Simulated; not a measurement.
CuO:

```xyz
2
Lattice="0.0000 2.3273 2.3273 2.3273 0.0000 2.3273 2.3273 2.3273 0.0000" Properties=species:S:1:pos:R:3 pbc="T T T"
Cu    0.0000    0.0000    0.0000
O     1.1636    1.1636    1.1636
```

Measurements of this composition are mostly on another form, of space group No. 15.

Base run:

```yaml
Program: an electronic-structure code
Functional: PBEsol
Potentials_or_basis: built-in PAW
Cutoff: "420 eV (not typed: the program's choice for these potentials)"
k_mesh: 10 × 10 × 10
Occupations: fermi-dirac, width 0.05 eV
Spin: no spin polarisation
```

Its results: band gap on the k mesh none (metal or under the smearing width); pressure -15.6 GPa.

**Question.** The run is repeated on the same cell with these changes: functional from PBEsol to LDA; hubbard terms from none to Cu d U = 4.5 eV; hubbard projectors from none to ortho-atomic (the default). What comes out?

**Answer.** Band gap on the k mesh none (metal or under the smearing width); pressure -18.2 GPa.

Several settings changed at once, so the effect can't be laid on one alone.

Caveats: an odd number of electrons without spin polarisation forces a metal; a magnetic or distorted state may lie lower; the run has no spin polarisation; the PAW data sets come from PBE, with cores solved anew for the run's functional, which leaves a small shift of forces and pressure; so large a pressure means that the cell lies far from this level's equilibrium, or that cutoff or potentials fall short (some runs); semilocal functionals often make such compounds metallic where correlation or magnetic order opens a gap, which also shifts bond lengths (some runs); U without spin polarisation on a metal has little footing (some runs).

Wall time of the runs with 2 atoms in the input: PBEsol band structure, 3.7 s; LDA+U band structure, 3.8 s. They ran on 2 threads of Arm Neoverse V1. Launch command: `dft run input.yaml --threads 2 --pin off --max-ram 5632MiB --backend cpu --events-out ev --progress --plain --runs-dir out`. The times give a sense of scale, and aren't a controlled comparison. The hosts were shared, and the program was a development build.
